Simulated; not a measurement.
**N started at a second open point in cubic perovskite BaTiO3, 41 atoms, charge −1**

All numbers come from an electronic-structure code (PAW, plane waves, no spin–orbit coupling) at the single k point (¼, ¼, ¼) without its symmetry partners. The atoms were relaxed with PBEsol in a fixed cell; other functionals are single points on those atoms unless said otherwise. The valence top and gap of the host come from its small cell on a dense mesh, with the band extrema sought between the mesh points, lined up by the mean potential, PBEsol gap 1.81 eV, HSE06 gap 3.27 eV. The charge correction uses an assumed dielectric constant of 300.

Relaxed structure:

```
CELL_PARAMETERS angstrom
7.94042 0.00000 0.00000
0.00000 7.94042 0.00000
0.00000 0.00000 7.94042
ATOMIC_POSITIONS crystal
Ba 0.99271 0.00133 0.99870
Ba 0.99775 0.01538 0.49577
Ba 0.99338 0.50179 0.00041
Ba 0.00384 0.48389 0.49751
Ba 0.49268 0.99994 0.99760
Ba 0.48893 0.00477 0.49863
Ba 0.49289 0.50394 0.99890
Ba 0.49046 0.49974 0.49946
Ti 0.25053 0.25469 0.25149
Ti 0.25061 0.25284 0.75713
Ti 0.24743 0.75611 0.24401
Ti 0.23651 0.75462 0.74568
Ti 0.74763 0.25329 0.25132
Ti 0.74781 0.25564 0.75410
Ti 0.74662 0.75487 0.24160
Ti 0.73360 0.75550 0.75080
O 0.24051 0.24817 0.99530
O 0.24328 0.24762 0.49282
O 0.24913 0.74913 0.00968
O 0.23484 0.74909 0.50377
O 0.73958 0.25050 0.99010
O 0.73966 0.24802 0.49217
O 0.73267 0.74799 0.99597
O 0.85930 0.74596 0.55136
O 0.98901 0.24872 0.24423
O 0.98834 0.24871 0.74616
O 0.98545 0.74939 0.24370
O 0.00952 0.74905 0.79056
O 0.48719 0.24868 0.24337
O 0.48843 0.24870 0.74650
O 0.48466 0.74937 0.25007
O 0.48529 0.74863 0.75790
O 0.23910 0.99881 0.24810
O 0.24167 0.00113 0.74849
O 0.23976 0.49527 0.24820
O 0.24248 0.49333 0.74842
O 0.74001 0.00461 0.23534
O 0.73881 0.99834 0.74586
O 0.74018 0.49373 0.24060
O 0.73821 0.49643 0.74457
N 0.70016 0.75457 0.48270
```

Chemical potentials μ are those of reference phases of the elements at zero temperature by the same functional (the usual solids, diamond for C, grey Sn, and the molecules H2, N2, O2, F2, Cl2, Br2 and S8).

| functional | E(defect) − E(host) − Σ nμ + q·E_VBM (eV) | monopole (eV) | alignment (eV) | formation energy at E_F = VBM (eV) | moment (μB) | wall time, shared host |
| --- | --- | --- | --- | --- | --- | --- |
| PBEsol | 6.16 | 0.01 | 0.02 | 6.19 | 0 (no spin) | 92 s on 7 threads of Neoverse-V2 (relaxation) |

(1) Estimate the formation energy and moment that HSE06 gives on these atoms.

(2) How does the monopole term follow by hand for this cubic cell?

HSE06 one-electron levels near the gap (the ten most localised at most), from the host's valence top, not corrected for the charge's images:

| level (eV) | spin | filling | atoms sharing it | element of the atom with most weight |
| --- | --- | --- | --- | --- |
| -0.30 | both | 2.00 | 15.8 | spread |
| -0.26 | both | 2.00 | 19.9 | spread |
| -0.15 | both | 2.00 | 18.5 | spread |
| -0.12 | both | 2.00 | 17.6 | spread |
| -0.07 | both | 2.00 | 15.7 | spread |
| 0.11 | both | 2.00 | 8.3 | O |
| 0.78 | both | 2.00 | 6.8 | N |
| 1.74 | both | 2.00 | 3.8 | N |

All elements are taken at their own reference at once; growth conditions shift these energies, within the limits that competing phases set.

The ideal cubic host may itself distort, and that gain is in these energies.

One k point and a cell of this size can leave errors of several tenths of an eV in such numbers.

## Answers

(1) 7.82 eV at E_F = VBM (7.78 eV before the monopole term 0.01 eV and the alignment 0.03 eV), moment 0 (no spin).

(2) q²·α·e²/(4πε₀)/(2εL) with the Madelung constant α = 2.837 and e²/4πε₀ = 14.40 eV·Å: 1 × 2.837 × 14.40 / (2 × 300 × 7.940) = 0.01 eV.
